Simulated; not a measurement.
# AuCu3-type GdTl3

Computed with an electronic-structure code (plane waves, PAW, 420 eV cutoff): PBEsol, scalar-relativistic, collinear spin, Γ-centred 8×8×8 mesh, 0.05 eV Gaussian smearing. The datasets are the program's generated set soft_2.

```
CELL_PARAMETERS angstrom
4.69332 0.00000 0.00000
0.00000 4.69332 0.00000
0.00000 0.00000 4.69332
ATOMIC_POSITIONS crystal
Gd 0.00000 0.00000 0.00000
Tl 0.00000 0.50000 0.50000
Tl 0.50000 0.50000 0.00000
Tl 0.50000 0.00000 0.50000
```

The start was a prototype's sites filled with these elements; the Crystallography Open Database holds the compound in this structure.

Magnetic state: ferromagnetic, site spin moments Gd 6.97 μB.

Path: Γ–X–M–Γ–R–X | R–M, with Γ = (0.000, 0.000, 0.000), X = (0.000, 0.500, 0.000), M = (0.500, 0.500, 0.000), R = (0.500, 0.500, 0.500) in reciprocal vectors of the calculation's cell.

Bands as a text map, energy in eV from the Fermi level (dashes), each leg drawn with the same width, + spin up, o spin down, # both:
```
  3.71 |oo   ooo  + +o+ooo# +o+  oo#o#ooo  ooo#++#o++
  3.43 |##ooo # #+ #    o+oo # oo #o  # ooo    o# +  
  3.14 |ooo  ++#o   o#oo# + oooo  +  o+#   #  # o#ooo
  2.86 |+#+##ooo+ooo##o#+# o +  +#++#++#+o#o##+   +#o
  2.57 |  o     o#ooo +oo##+# ++    ++++o+# ++++++ ++
  2.29 |+++#####  +++#+ooo++#+# o+     + o+#      +++
  2.00 | +#  +++#+++   ++  o+   +       #+o+         
  1.71 |  +++       o+ + +  + + o        ++          
  1.43 |   o  oo+o o+     o#   o+       +  o         
  1.14 |       +ooo o##o  +             o o+       ##
  0.86 |   +oo+ ++o#+  +oo##   # o      +o           
  0.57 |ooooo#ooo###ooooooooooooo#oooooooo#oooooooooo
  0.29 |oooo#oooooo#oooo##oooooooo      o#oo      +oo
  0.00 |----o-----#-+ooo#--#---#------------------ooo
 -0.29 |   # #o     o+++o #     #      #          o++
 -0.57 |  #   +oo#oo+   +#               ##o     #+  
 -0.86 |       +#o++     +o # #  o       o++     #   
 -1.14 |#########+        ####   +#   # o+o#    #    
 -1.43 |          o      # ## o   o    o##+    o+    
 -1.71 |          +           +   +o oo##     o+o    
 -2.00 |                       o   #####    ###      
 -2.29 |           #    #      +      +       +#     
 -2.57 |                        o     #        +     
 -2.86 |            #           +### +        # #    
 -3.14 |      ++     o #            +o     +++   #o  
 -3.43 |    +#oo#    +#             o     +ooo    +##
 -3.71 |oo##o    +           o            o          
 -4.00 |+#       o          #+o          +           
        Γ      X      M      Γ      R      XR       M
```

(1) By these bands, is it a metal or an insulator, and if it has a gap, where are the band edges on this path?

Answer:

(1) A metal: bands cross the Fermi level.

Without a U the 4f levels of Gd lie too near the Fermi level, so their share of the states there, and what hangs on it, is overstated. For elements this heavy, spin–orbit coupling would shift levels and gaps; it isn't included here. Site moments are of spin, integrated over atomic spheres. Only parallel moments were tried, so the real magnetic order may be another.

The run behind this (4 atoms in its input, 2 SCF iterations) took 68 s (wall time) on 4 threads of Arm Neoverse N1, with a peak memory of 0.81 GiB. Command: `dft run input.yaml --threads 4 --pin off --max-ram 4096MiB --backend cpu --events-out ev --progress --plain --runs-dir out`. The host was shared, so the time is rough. The program was a development build.
